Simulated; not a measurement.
Input

```yaml
crystal:
  lattice:
    - [3.0875756528, 0.0, 0.0]
    - [0.0, 3.0875756528, 0.0]
    - [0.0, 0.0, 3.0875756528]
  atoms:
    - { symbol: Sb, position: [0.0, 0.0, 0.0] }
hamiltonian:
  xc: rpbe
  pseudopotentials:
    kind: paw
    paw:
      Sb: "pseudopotentials/Sb.paw"
basis:
  ecutwfc: 420
  fft_grid_basis: typed
kpoints:
  mp_grid: { grid: [11, 11, 11], shift: [0, 0, 0] }
magnetization:
  spin_polarized: false
scf:
  occupations: { method: fermi_dirac, width: 0.1 }
  lower_state_search: "off"
output:
  stress: true
```

and its output:

```
Engine: dft, x86_64-unknown-linux-gnu
Pseudopotentials: kind: paw
Pseudopotential: Sb, paw, valence charge 15, recommended cutoff 420 eV (normal) 
Functional definition: RPBE
  parameter kappa = 0.804
  parameter beta = 0.06672455060314922
  exchange = rpbe_x(kappa = kappa, mu = beta*pi^2/3)
  correlation = pbe_c(beta = beta)
Crystal: 1 atoms, lattice volume = 29.434 Å³
Basis set: ecut = 420 eV, 587 PW (Γ)
Bands: 12, of which v1, the nominal top of the filled ones, is band 8 counted from 1 (7 counted from 0)
Symmetry: 48 space group operations
Space group: Pm-3m (ITA 221), of the structure as read, at distance tolerance 3.1e-5 Å
k-points: 56 of 1331
Non-local potential: Sb, projectors of the file, l = 0: 2, l = 1: 2, l = 2: 2, l = 3: 2
PAW form: soft (Blöchl's): semilocal exchange-correlation on the pseudo side does not see the compensation charge
PAW frozen core: Sb, regenerated for the run's functional, and the local potential with it (the file was generated under x = pbe(κ = 0.804, μ = 0.2195149727645171), c = pbe(β = 0.06672455060314922))
PAW one-centre angular grid: Sb, 590 points (default); XC on 64 Gauss nodes
Initial density: superposition of atomic densities (neutral atoms: chi_scale 0, normalization atom), corrected by the library's trained network
Initial wavefunctions: pseudopotential atomic-orbital guess
Functional: x = rpbe, c = pbe(β = 0.06672455060314922)
SCF iter   1: F=—  HF=-6493.106751 eV  |F-HF|=—  |Δ(HF+E_count)|=         —  Δρ=2.71e-3  dr2=8.01e-4  ethr=1.77e-3  ⟨swp⟩=5.1  Hψ=3935  notcnv=0
SCF iter   2: F=—  HF=-6493.106129 eV  |F-HF|=—  |Δ(HF+E_count)|=   6.22e-4  Δρ=1.05e-3  dr2=1.30e-4  ethr=5.34e-6  ⟨swp⟩=2.1  Hψ=1478  notcnv=0
SCF iter   3: F=—  HF=-6493.106197 eV  |F-HF|=—  |Δ(HF+E_count)|=   6.78e-5  Δρ=3.93e-4  dr2=1.98e-5  ethr=8.67e-7  ⟨swp⟩=1.9  Hψ=730  notcnv=0
SCF iter   4: F=—  HF=-6493.106208 eV  |F-HF|=—  |Δ(HF+E_count)|=   1.10e-5  Δρ=3.21e-5  dr2=3.23e-7  ethr=1.32e-7  ⟨swp⟩=3.0  Hψ=1086  notcnv=0
iter 5 did not close the SCF: its close was put off for the readings that it lacked (scf_convergence_deferred on its scf_iter line)
SCF iter   5: F=-6493.106209 eV  HF=-6493.106209 eV  |F-HF|=1.83e-8  |Δ(HF+E_count)|=   7.38e-7  Δρ=1.25e-5  dr2=2.63e-8  ethr=2.15e-9  ⟨swp⟩=2.0  Hψ=1075  notcnv=0
SCF iter   6: F=-6493.106209 eV  HF=-6493.106209 eV  |F-HF|=3.94e-10  |Δ(HF+E_count)|=   3.93e-9  Δρ=1.66e-6  dr2=3.57e-10  ethr=1.75e-10  ⟨swp⟩=2.2  Hψ=2280  notcnv=0
SCF 1 converged in 6 iterations: F = -6493.106209 eV  dr2 = 3.57e-10
SCF converged after 6 iterations
Free energy (F): -6493.106209 eV
Harris-Foulkes:  -6493.106209 eV  (|F-HF|=3.94e-10)
Internal energy: -6493.082513 eV  (E = F + TS)
E sigma→0 (E₀):  -6493.094361 eV
Entropy (-TS):   -0.023696 eV (-23.696 meV/atom)
Fermi energy:    10.219371 eV
--- Per-component energies (eV) ---
  E_band       = -162.982925
  E_kinetic    = 206.443686
  E_local      = -1558.742588  (includes V_loc(G=0)·N_el)
  E_nonlocal   = 361.677769
  E_hartree    = 708.836867
  E_xc         = -138.487862
  E_vxc        = -95.910221  (∫ρ·V_xc dr)
  E_paw        = -4584.154041  (= ΣΔE_a)
  E_vpaw       = -494.126040  (= ΣTr[D̂ρ^β])
  E_aug_tail   = -0.000001  (compensation charges beyond the density's cutoff)
  E_ewald      = -1488.646521
  E_core_change = -0.009821  (= ΣΔE_core)
  E_smearing   = -0.023696  (= −TS)
  E_closure    = 0.000000  (closes the sum)
  Σ components = -6493.106209   (vs F -6493.106209, Δ=0.00e0)
--- Stress (GPa, compression-positive) ---
        2.863726       0.000000       0.000000
        0.000000       2.863726       0.000000
        0.000000       0.000000       2.863726
  P = ⅓ Tr σ = 2.8637 GPa (28.637 kbar)
```

Command:

```sh
dft run input.yaml --threads 2 --pin off --max-ram 5120MiB --backend cpu --events-out ev --progress --plain --runs-dir out
```

On 2 threads of AMD EPYC 7571 (shared host) this took about 1.9 s of wall time and 3.4 s of CPU time.
